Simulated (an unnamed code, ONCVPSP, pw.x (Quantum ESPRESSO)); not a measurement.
# hafnium (Hf): does the ONCV potential hold in the solid?

ONCVPSP 4.0.1.1 (patched build) input, shortened (lines: element, Z, core and valence counts, functional; n l f; lmax; l rc ep ncon nbas qcut; lloc lpopt rc5 dvloc0; l nproj debl; icmod fcfact rcfact), PBEsol, scalar-relativistic:

```
  Hf 72.00   10    4  -116133      upf
    1    0    2.00
    2    0    2.00
    2    1    6.00
    3    0    2.00
    3    1    6.00
    3    2   10.00
    4    0    2.00
    4    1    6.00
    4    2   10.00
    4    3   14.00
    5    0    2.00
    5    1    6.00
    5    2    2.00
    6    0    2.00
    2
    0    1.70    0.00    4    7    5.50
    1    2.05    0.00    4    9    6.70
    2    2.80    0.00    4    8    5.00
    4    5    1.30   -1.00
    0    2    2.30
    1    2    1.00
    2    2    2.50
    0    0.00    0.00
```

In the p channel the program set the typed energies aside and used -1.308, 0.250 Ha.

Atomic tests: cutoffs needed: 15 Ha and 39 Ha (the cutoffs (Ha) at which the residual kinetic energy of the hardest occupied pseudo-wave falls to 1 and 0.1 mHa per electron); ghost test: no bound ghost flagged; GHOST(+) flagged for s at 129.4 eV; configuration tests: 1 of 4 tests not solved or not reliable.

Crystal test: bcc Hf in pw.x 7.5, no spin, 13³ k-points, Fermi–Dirac smearing 0.01 Ry, cutoffs 90/360 Ry. The reference is all-electron LAPW (unnamed code) with the same functional, mesh and smearing; V0 and B0 come from Birch–Murnaghan fits to the pressures at five volumes. Errors are pseudo minus all-electron; Δ is the rms difference of the E(V) curves that follow from these fits, minima aligned, over ±6 % about the mean V0. Mesh and smearing are coarse, so the numbers serve the comparison and aren't converged zero-temperature values; the lattice is a test structure that the element need not adopt.

All-electron: a0 = 3.497 Å (V0 = 21.39 Å³/atom), B0 = 103.7 GPa.

How far does the potential miss the all-electron equation of state?

mean pressure error (GPa): -0.87; a0 (Å): 3.488; a0 error (%): -0.28; B0 error (%): -2.6; Δ (meV/atom): 4.1. Atomic configuration tests: 1 of 4 tests not solved or not reliable.

```tsv
V (Å³/atom)	P all-electron (GPa)	P pseudo (GPa)
20.302	5.88	4.71
20.836	2.84	1.85
21.370	0.10	-0.75
21.904	-2.37	-3.10
22.439	-4.60	-5.24
```

At the middle volume, how do free energy and pressure move when the wave cutoff is lowered (ecutrho kept at four times it)?

| cutoff (Ry) | shift of F (meV/atom) | shift of P (GPa) |
| --- | --- | --- |
| 40 | +27.9 | -0.05 |
| 54 | +13.2 | -0.01 |
| 72 | +8.4 | -0.11 |

Input at the middle volume:

```
&control
  calculation='scf', prefix='x', pseudo_dir='./', outdir='./tmp', tstress=.true., disk_io='none'
/
&system
  ibrav=0, nat=1, ntyp=1, ecutwfc=90, ecutrho=360, nbnd=14,
  occupations='smearing', smearing='fd', degauss=0.01
/
&electrons
  conv_thr=1e-09, mixing_beta=0.4, electron_maxstep=70
/
ATOMIC_SPECIES
Hf 1.0 Hf.UPF
CELL_PARAMETERS angstrom
  -1.74816133 1.74816133 1.74816133
  1.74816133 -1.74816133 1.74816133
  1.74816133 1.74816133 -1.74816133
ATOMIC_POSITIONS crystal
Hf 0.0000 0.0000 0.0000
K_POINTS automatic
13 13 13 0 0 0
```

```bash
pw.x < Hf.scf.in > Hf.scf.out
```

Lines of the output:

```
Message from routine setup:
     using ibrav=0 with symmetry is DISCOURAGED, use correct ibrav instead
     lattice parameter (alat)  =       5.7219  a.u.
     unit-cell volume          =     144.2119 (a.u.)^3
     number of electrons       =        12.00
     number of Kohn-Sham states=           14
     kinetic-energy cutoff     =      90.0000  Ry
     charge density cutoff     =     360.0000  Ry
     scf convergence threshold =      1.0E-09
     Exchange-correlation= PBESOL
     number of k points=    84  Fermi-Dirac smearing, width (Ry)=  0.0100
     iteration #  1     ecut=    90.00 Ry     beta= 0.40
     total energy              =     -99.40870645 Ry
     estimated scf accuracy    <       0.01394097 Ry
     iteration #  2     ecut=    90.00 Ry     beta= 0.40
     total energy              =     -99.40835638 Ry
     estimated scf accuracy    <       0.00253220 Ry
     iteration #  3     ecut=    90.00 Ry     beta= 0.40
     total energy              =     -99.40869885 Ry
     estimated scf accuracy    <       0.00008343 Ry
     iteration #  4     ecut=    90.00 Ry     beta= 0.40
     total energy              =     -99.40870388 Ry
     estimated scf accuracy    <       0.00000149 Ry
     iteration #  5     ecut=    90.00 Ry     beta= 0.40
     total energy              =     -99.40870440 Ry
     estimated scf accuracy    <       0.00000024 Ry
     iteration #  6     ecut=    90.00 Ry     beta= 0.40
     the Fermi energy is    14.7849 ev
!    total energy              =     -99.40870443 Ry
     estimated scf accuracy    <          6.5E-10 Ry
     smearing contrib. (-TS)   =      -0.00835325 Ry
     The total energy is F=E-TS. E is the sum of the following terms:
     one-electron contribution =     -22.21191629 Ry
     hartree contribution      =      14.02157701 Ry
     xc contribution           =     -11.89378697 Ry
     ewald contribution        =     -79.31622494 Ry
     convergence has been achieved in   6 iterations
          total   stress  (Ry/bohr**3)                   (kbar)     P=       -7.46
     Message from routine punch:
     Nothing written, as per user request (disk_io='none')
```

The run at the middle volume (84 k-points, 6 iterations) took about 12 s on one core of a shared host (Intel(R) Xeon(R) 6975P-C, 192 threads, 756 GiB, load 41).
